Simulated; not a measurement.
Input and command of a plane-wave DFT calculation:

```yaml
crystal:
  lattice:
    - [0.0, 4.0995213835, 4.0995213835]
    - [4.0995213835, 0.0, 4.0995213835]
    - [4.0995213835, 4.0995213835, 0.0]
  atoms:
    - { symbol: K, position: [0.5, 0.5, 0.5] }
    - { symbol: K, position: [0.25, 0.25, 0.25] }
    - { symbol: K, position: [0.75, 0.75, 0.75] }
    - { symbol: As, position: [0.0, 0.0, 0.0] }
basis:
  ecutwfc: 420
kpoints:
  mp_grid: { grid: [8, 8, 8] }
hamiltonian:
  xc: pbe
scf:
  occupations: { method: gaussian, width: 0.02 }
output:
  forces: true
  stress: true
  eigenvalues: true
relax:
  adjacent_minimum: "off"
  f_tol: 0.01
  max_steps: 80
  cell: { stress_tol: 0.05 }
```

```bash
dft run input.yaml --threads 1 --pin off --max-ram 2560MiB --backend cpu --events-out ev --progress --plain --runs-dir out
```

Processor: Intel(R) Xeon(R) Platinum 8259CL CPU @ 2.50GHz (Skylake/Cascade Lake), 1 thread, on a host shared with other jobs.

Q: Estimate time, memory and problem size.

A: About 15 s on 1 thread of Intel(R) Xeon(R) Platinum 8259CL CPU @ 2.50GHz (Skylake/Cascade Lake), with other jobs on the host, peak memory 0.47 GiB. It solves 26 bands at 29 k points (the mesh reduced by the symmetry that the task leaves, which can be less than the crystal's) with about 2733 plane waves (on the last cell), in 12 SCF iterations over 2 ionic steps.
